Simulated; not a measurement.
## AcN (PtS-type structure)

Method: PBEsol, scalar-relativistic; no spin polarisation; PAW, 600 eV, Γ-centred 8×8×6 mesh, 0.05 eV Gaussian smearing; PAW files: the program's generated set soft_2.

```yaml
crystal:
  lattice:
    - [3.81703, 0.00000, 0.00000]
    - [0.00000, 3.81703, 0.00000]
    - [0.00000, 0.00000, 6.62780]
  atoms:
    - { symbol: Ac, position: [0.00000, 0.50000, 0.00000] }
    - { symbol: Ac, position: [0.50000, 0.00000, 0.50000] }
    - { symbol: N, position: [0.00000, 0.00000, 0.25000] }
    - { symbol: N, position: [0.00000, 0.00000, 0.75000] }
```

This is a trial structure made by placing the elements on a prototype's sites, so it needn't be the stable form.

Cell and atoms are those of this level's equilibrium.

Path: Γ–X–M–Γ–Z–R–A–Z | X–R | M–A, with Γ = (0.000, 0.000, 0.000), X = (0.000, 0.500, 0.000), M = (0.500, 0.500, 0.000), Z = (0.000, 0.000, 0.500), R = (0.000, 0.500, 0.500), A = (0.500, 0.500, 0.500) in reciprocal vectors of the calculation's cell.

Problem. Is it a metal or an insulator, and if it has a gap, where are the band edges on this path?

Solution. A metal: bands cross the Fermi level.

Bands as a text map, energy in eV from the Fermi level (dashes), each leg drawn with the same width:
```
  4.86 |   * *****       * *            *  * *  *   *     **    ***        
  4.57 |   **  *        *  *           * * **          *  *********        
  4.29 |    ***       *   *               **         **          ***       
  4.00 |      **     * *  *             ** *** *          **     ** *      
  3.71 |*  **   *   *    *   **          *** **             *******  *     
  3.43 | **  *   *       * **  *       ** *** **               ****        
  3.14 |***  *   ****   *   *******   **    **  ****  ***     *       *****
  2.86 |   ******  ******* *      ****   *   ****   *    *****     *****   
  2.57 |        *  *                                 *                     
  2.29 |    *             *                   *                         *  
  2.00 |         *       **             *      *     *                     
  1.71 |          *                            **   *                    * 
  1.43 |   *      *      *                    *  ***                      *
  1.14 |           *                                  *                  * 
  0.86 |         *      * **           *     *                          *  
  0.57 |  *     *   ****                                           *****   
  0.29 | *    **    ** *    *             *****        *  *********   ***  
  0.00 |*----*------*-******-*****----*-****---**--------------*******---*-
 -0.29 |******    ** ***    *****************    *****  **    ********    *
 -0.57 |  ** *** ****   *  *  **   *** **    *  *     * ********      * ** 
 -0.86 |       ****      *      ***   **      **       *  ****         *   
 -1.14 |      * *         **          *        *       *             ** *  
 -1.43 |******** *  ****   *******   *          *   *** * **       **    * 
 -1.71 |  **********    * * *   *********    *******     ******           *
 -2.00 |***  *           *******   * *** *****   *****        *****       *
 -2.29 |    * **** *                **  *  **  **     *******  ****     ** 
 -2.57 |   *      ***   *  *       *  *****  **              ***       *   
 -2.86 |            ****         **       ***                   *******    
        Γ      X      M      Γ      Z      R      A      ZX       RM      A
```

Formal charges Ac³⁺, N³⁻ balance and leave closed shells on every ion, yet the run finds no gap: the anions' valence bands overlap the cations' empty bands by 0.8 eV on the mesh. Semilocal functionals make gaps too small, by up to about 1 eV in such compounds, so the real crystal may have a narrow gap or be a semimetal.

Spin–orbit coupling, which matters for such heavy elements, is left out.

Run time: the PBEsol single point behind this (4 atoms in its input) needed 23 s of wall time on 4 threads (processor not recorded). Launch command: `dft run input.yaml --threads 4 --pin off --max-ram 4096MiB --backend cpu --events-out ev --progress --plain --runs-dir out`. The program was a development build.
